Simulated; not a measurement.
**Nb started on an In site and Nb started on an In site, 3.84 Å apart on the ideal sites in bixbyite In2O3, 80 atoms, charge 0**

These are results of DFT, PBEsol, PAW, plane waves, not measurements.

Command:

```sh
dft run in.yaml --threads 8 --pin off --max-ram 118750MiB --runs-dir r --events-out ev --progress --plain --backend cuda --devices 0, --max-vram 170GiB
```

The input less its lattice and atoms (starting moments on atoms near the defect: 2 μB in all):

```yaml
crystal:
  symmetry: { detect: false }
kpoints:
  mp_grid: { grid: [1, 1, 1], shift: [0.25, 0.25, 0.25] }
hamiltonian:
  xc: pbesol
magnetization:
  spin_polarized: true
scf:
  occupations: { method: fermi_dirac, width: 0.01 }
relax:
  f_tol: 0.03
  max_steps: 80
  escape_saddle: false
  adjacent_minimum: "off"
output:
  forces: true
  eigenvalues: true
  populations: true
```

Start:

```xyz
80
Lattice="10.1614 0.0000 0.0000 0.0000 10.1614 0.0000 0.0000 0.0000 10.1614" Properties=species:S:1:pos:R:3 pbc="T T T"
Nb    2.5616    2.5691    2.5046
Nb    5.4257    5.0989    2.5314
In    4.7433   10.1515    2.5520
In    0.3252   10.1519    7.6176
In    2.5352    4.7367   10.1536
In    7.5924    0.3488    0.0107
In    0.0411    2.5530    4.7488
In   10.1370    7.6327    0.3468
In    0.3171    5.0845    2.5496
In    2.4865    0.3481    5.1310
In    5.0862    2.5232    0.3809
In    7.6218    5.4122   10.1511
In    2.5642    9.8057   10.1195
In    5.1041    2.5057    5.4523
In    5.4477   10.1430    7.6178
In    9.8236   10.1583    2.5604
In    7.6142    2.5329    2.5463
In    7.6358    4.7354    5.0723
In    2.5345    5.3891    5.0870
In   10.1490    7.6319    5.4388
In    0.0019    2.4997    9.8537
In    2.5282    7.6304    2.5822
In    5.0766    7.6166    4.7356
In    2.5412    2.5304    7.6130
In    4.7396    5.0804    7.6140
In    7.6086    7.6238    7.6160
In    2.5189    7.6374    7.6050
In    7.5832    7.5849    2.5166
In    7.5957    2.5061    7.6395
In    9.8299    5.0937    7.6213
In    7.6140    9.7976    5.0875
In    5.0753    7.6056    9.8620
O     3.9825    1.5605    3.8564
O     6.2334    3.4971    3.8632
O     1.1081    1.5654    6.2907
O     3.8763    3.9463    1.5999
O     3.8598    6.1933    3.5163
O     6.2873    1.0966    1.5870
O     1.5410    3.8919    3.9859
O     3.5211    3.8706    6.2174
O     1.5658    6.2866    1.1008
O     1.1048    3.5158    1.2082
O     1.1769    1.1255    3.5439
O     3.4924    1.2118    1.1384
O     6.1985    6.6389    1.2102
O     3.9675    8.5770    1.2249
O     8.5755    8.9876    1.1174
O     6.6319    3.8754    1.1172
O     8.9554    1.1433    8.6046
O     6.6792    1.1855    6.1718
O     8.5806    1.2025    3.9461
O     3.8833    1.1479    6.6392
O     9.0570    3.5177    6.3053
O     9.0304    1.5444    1.2145
O     8.9724    3.9681    3.5503
O     8.9713    6.2239    1.5545
O     1.0949    8.5829    8.9807
O     1.1767    6.2235    6.6302
O     1.1947    3.9394    8.6263
O     1.1161    6.6748    3.8875
O     6.2695    9.0564    3.5041
O     1.2376    9.0402    1.5484
O     3.4881    8.9811    3.9884
O     1.5405    8.9810    6.2023
O     3.5171    6.2749    9.0196
O     3.9470    3.5020    8.9594
O     6.1603    1.5731    8.9570
O     1.6019    1.1864    9.0560
O     9.0662    6.6312    8.9540
O     8.9682    9.0653    6.6505
O     6.6461    8.9309    9.0234
O     6.2080    8.6010    6.2525
O     3.9643    6.6696    6.2629
O     9.0418    8.5831    3.9040
O     6.2792    6.1758    8.6194
O     6.2724    3.9751    6.6434
O     3.8874    9.0001    8.5666
O     8.6104    6.2748    6.1896
O     6.6386    6.2581    3.9668
O     8.6007    3.8991    9.0452
```

Steps:

```
 step  energy less the first (eV)  largest force component (eV/Å)
start                       0.000                           1.898
    1                      -1.991                           0.885
    2                      -2.304                           0.423
    3                      -2.363                           0.344
    4                      -2.394                           0.081
    5                      -2.395                           0.022
```

End:

```
Nb In O
1.0
    10.16144    0.00000    0.00000
     0.00000   10.16144    0.00000
     0.00000    0.00000   10.16144
Nb In O
2 30 48
Direct
  0.25213 0.25242 0.25154
  0.52998 0.50094 0.25323
  0.46764 0.99913 0.25162
  0.03299 0.99833 0.74920
  0.24502 0.47050 0.99348
  0.75053 0.03218 0.99813
  0.99934 0.24907 0.46749
  0.99789 0.75023 0.03187
  0.03265 0.50147 0.25004
  0.24945 0.03311 0.50130
  0.50271 0.24629 0.03278
  0.75011 0.52982 0.99938
  0.24849 0.96671 0.99959
  0.49929 0.25252 0.53342
  0.53284 0.99960 0.74895
  0.96755 0.00008 0.24873
  0.75178 0.24977 0.24848
  0.75175 0.46788 0.50095
  0.24988 0.53243 0.50251
  0.00014 0.74883 0.53356
  0.00028 0.24715 0.96512
  0.24923 0.75129 0.24956
  0.50078 0.75304 0.46874
  0.25026 0.24856 0.75121
  0.46778 0.50126 0.75127
  0.75003 0.75046 0.75182
  0.24964 0.75141 0.74851
  0.75104 0.75031 0.25110
  0.75040 0.24858 0.74807
  0.96506 0.49982 0.74999
  0.75219 0.96663 0.50082
  0.49823 0.75035 0.96752
  0.38479 0.16231 0.37891
  0.60423 0.35561 0.37235
  0.10998 0.15309 0.61599
  0.38572 0.38373 0.19476
  0.38694 0.60569 0.33854
  0.61549 0.11048 0.15442
  0.16420 0.37427 0.38649
  0.34515 0.38234 0.61449
  0.15276 0.61433 0.11095
  0.12467 0.33503 0.12115
  0.12545 0.11645 0.33646
  0.33586 0.12787 0.11512
  0.59664 0.64138 0.13052
  0.39063 0.84965 0.11816
  0.84435 0.88142 0.10968
  0.64535 0.38572 0.11457
  0.88167 0.10809 0.84445
  0.65303 0.12015 0.60539
  0.84828 0.11802 0.38852
  0.38220 0.11121 0.65229
  0.89015 0.34613 0.61783
  0.89013 0.15523 0.11698
  0.88430 0.38985 0.34561
  0.87831 0.60888 0.15337
  0.10907 0.84502 0.88155
  0.11756 0.60849 0.65452
  0.11600 0.38814 0.84658
  0.11388 0.65014 0.38241
  0.61955 0.88899 0.34669
  0.11774 0.88880 0.15369
  0.34640 0.88340 0.38932
  0.15401 0.88098 0.60829
  0.34502 0.62007 0.88813
  0.38867 0.34869 0.89362
  0.60991 0.15340 0.88002
  0.15491 0.11732 0.88899
  0.88911 0.65227 0.88179
  0.88167 0.88923 0.65411
  0.65227 0.88013 0.89255
  0.61087 0.84619 0.61965
  0.39019 0.65351 0.61506
  0.89275 0.84499 0.38102
  0.61747 0.61004 0.85179
  0.61778 0.39142 0.65155
  0.38070 0.89187 0.84598
  0.84391 0.61943 0.60903
  0.64694 0.61120 0.38507
  0.84488 0.37872 0.89140
```

The calculation finished and met its thresholds.

Time: 18 s of wall time on one NVIDIA GB200 with 8 processor threads, on a host shared with other runs; peak host memory 2.2 GiB.

Task: How much energy did the relaxation gain, and which atom moved most?

Result: 2.40 eV in 5 steps, from a start with small random displacements; atom 36 (O) moved 0.38 Å, the median atom 0.04 Å (drift of the whole cell removed).

The moment started at 2 μB and ended at 2.0 μB; no other spin state is shown. The one k point has no symmetry partners, which can distort the end along one axis.
